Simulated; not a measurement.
# A series in volume per atom on SbRu

All results are calculated. Plane-wave density functional theory, PAW datasets, Gaussian smearing 0.05 eV: one cell in which all forces lie under 0.002 eV/angstrom; stress (xx yy zz yz xz xy) and pressure positive in compression; site moments are of spin alone; formation energy from the elements run alike, uncorrected.

Cell of the first row (space group Fm-3m, No. 225):
```
SbRu
1.0
      0.0000     2.6420     2.6420
      2.6420     0.0000     2.6420
      2.6420     2.6420     0.0000
Ru Sb
1 1
Direct
  0.50000 0.50000 0.50000
  0.00000 0.00000 0.00000
```

Settings of every row: paw set soft_2; functional PBE; spin treatment none; moment partition spheres; spin axis none; wave cutoff 420 eV; k mesh 12x12x12; SCF start atoms; lower state search light; symmetry use detected.

Atom first moment, atom hubbard u: 0 on all atoms.

Limits: the cell comes from a prototype or a list of computed structures and needn't be the stable phase.

```csv
row,volume per atom (Å³),energy above relaxed cell (meV per atom),pressure (GPa),formation energy (eV per atom)
1,18.442,28.58,8.94,0.4463
2,18.735,14.77,6.24,0.4325
3,19.125,3.65,2.99,0.4214
4,19.355,0.65,1.24,0.4184
5,19.516,0,0.10,0.4177
6,19.906,3,-2.47,0.4207
7,20.296,11.89,-4.76,0.4296
8,20.882,34.88,-7.71,0.4526
9,21.467,?,?,?
```

Question: what energy above relaxed cell and pressure should row 9 give?

Worked fit of energy above relaxed cell. Take u = (V_r/V)^(2/3) − 1 with V_r = 19.435 Å³ an atom, which is twice the finite (Eulerian) strain; such expansions in the strain, on which the Birch-Murnaghan equation of state is built, carry the rest volume and the bulk modulus. The shown rows have u = 0.03558, 0.02476, 0.01078, 0.00275, -0.00277, -0.01584, -0.02849, -0.04675. Least squares give energy above relaxed cell = 0.184 + 117.89 × u + 18807.1 × u² + 8766 × u³ meV per atom; a parabola predicts inner rows, each left out in turn, worse (root mean square 0.15 against 0.0035 meV per atom). All shown rows lie on it to the printed digit. Its lowest point lies at u = -0.0031, or V = 19.53 Å³ an atom, and the curvature there gives the bulk modulus at fixed shape and fractions, B = (4/9)(1 + u)² E″(u)/V = 136 GPa. The withheld row has u = -0.06414, so the fit gives 0.184 + 117.89 × (-0.06414) + 18807.1 × (-0.06414)² + 8766 × (-0.06414)³ = 67.68 meV per atom.

The calculation gave 67.74 meV per atom. The fit lies 0.06 meV per atom (0.089 % of the column's range) below it; its largest miss of a shown row is 0.00 meV per atom. This row lies beyond the range of the fit.

Worked fit of pressure. Take u = (V_r/V)^(2/3) − 1 with V_r = 19.435 Å³ an atom, which is twice the finite (Eulerian) strain; such expansions in the strain, on which the Birch-Murnaghan equation of state is built, carry the rest volume and the bulk modulus. The shown rows have u = 0.03558, 0.02476, 0.01078, 0.00275, -0.00277, -0.01584, -0.02849, -0.04675. Least squares give pressure = 0.667 + 208.49 × u + 654.1 × u² + 595 × u³ GPa; a parabola predicts inner rows, each left out in turn, worse (root mean square 0.012 against 0.0062 GPa). The rows lie off it by 0.00, 0.00, 0.00, -0.01, 0.01, 0.00, 0.00, 0.00. The pressure vanishes at u = -0.0032, or V = 19.53 Å³ an atom, and there the bulk modulus at fixed shape and fractions is B = −V dP/dV = (2/3)(1 + u) dP/du = 136 GPa. The withheld row has u = -0.06414, so the fit gives 0.667 + 208.49 × (-0.06414) + 654.1 × (-0.06414)² + 595 × (-0.06414)³ = -10.17 GPa.

The calculation gave -10.17 GPa. The fit meets it to the printed digit. This row lies beyond the range of the fit.

The other values of row 9: formation energy 0.4855 eV per atom.

Run times: 9 timed runs behind this (PBE single point; inputs of 2 atoms) took 1.6 to 2.3 s of wall time each (median 1.7 s), on 2 threads of Arm Neoverse V1. Launch command: `dft run input.yaml --threads 2 --pin off --max-ram 2662MiB --backend cpu --events-out ev --progress --plain --runs-dir out`. The hosts were shared with other jobs. The program was a development build.
